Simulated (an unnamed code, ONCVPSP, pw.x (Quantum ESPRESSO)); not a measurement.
# From atom to crystal: ONCV potential for iridium (Ir)

- Element: iridium (Ir)
- Generator: ONCVPSP 4.0.1
- Type: optimised norm-conserving Vanderbilt (ONCV)
- Functional: LDA (Perdew-Wang 92)
- Relativity: scalar-relativistic
- Frozen core: [Xe] 4f14
- Valence charge: 9
- Reference configuration: 5d7 6s2
- Partial waves: 6s: rc 2.45 bohr, ncon 4, nbas 8, qcut 2.3 1/bohr, 2 projectors, debl 3.5 Ha; p scattering state at 0.12 Ha: rc 2.55 bohr, ncon 3, nbas 7, qcut 3.1 1/bohr, 2 projectors, debl 2.3 Ha; 5d: rc 1.70 bohr, ncon 4, nbas 8, qcut 6 1/bohr, local
- Local potential: the d channel
- Core correction: Teter function fitted to the true core (icmod 2), fcfact 0.5

In the p channel the program set the typed energies aside and used 0.050, 2.350 Ha.

Atomic tests: cutoffs needed: 17 Ha and 32 Ha (the cutoffs (Ha) at which the residual kinetic energy of the hardest occupied pseudo-wave falls to 1 and 0.1 mHa per electron); ghost test: no bound ghost flagged; GHOST(+) flagged for s at 35.7 eV, p at 55.8 eV; largest excitation error: -47 meV (all-electron minus pseudo) for 5d6 6s0, out of 4 test configurations.

Crystal test: diamond Ir in pw.x 7.5, no spin, 8³ k-points, Fermi–Dirac smearing 0.01 Ry, cutoffs 75/300 Ry. The reference is all-electron LAPW (unnamed code) with the same functional, mesh and smearing; V0 and B0 come from Birch–Murnaghan fits to the pressures at five volumes. Errors are pseudo minus all-electron; Δ is the rms difference of the E(V) curves that follow from these fits, minima aligned, over ±6 % about the mean V0. Mesh and smearing are coarse, so the numbers serve the comparison and aren't converged zero-temperature values; the lattice is a test structure that the element need not adopt.

| V (Å³/atom) | P all-electron (GPa) | P pseudo (GPa) |
| --- | --- | --- |
| 19.519 | 12.45 | 3.14 |
| 20.032 | 5.71 | -2.51 |
| 20.546 | -0.10 | -7.40 |
| 21.060 | -5.11 | -11.60 |
| 21.573 | -9.42 | -15.21 |

All-electron: a0 = 5.477 Å (V0 = 20.54 Å³/atom), B0 = 216.0 GPa.

Pseudopotential: mean pressure error (GPa): -7.42; a0 (Å): 5.410; a0 error (%): -1.22; B0 error (%): +0.4; Δ (meV/atom): 35.5. The largest radius (2.55 bohr) exceeds half the bond length (2.24 bohr), so the spheres overlap, which is one possible source of error among others. This is a poor potential for the solid. The generator flags a localised state at positive energy (s at 36 eV).

Q: At the middle volume, how do free energy and pressure move when the wave cutoff is lowered (ecutrho kept at four times it)?

A:

| cutoff (Ry) | shift of F (meV/atom) | shift of P (GPa) |
| --- | --- | --- |
| 34 | +168.3 | -9.36 |
| 45 | +37.9 | -0.24 |
| 60 | +3.9 | -0.28 |

The run at the middle volume (29 k-points, 8 iterations) took about 15 s on one core of a shared host (Intel(R) Xeon(R) 6975P-C, 192 threads, 1512 GiB, load 21).
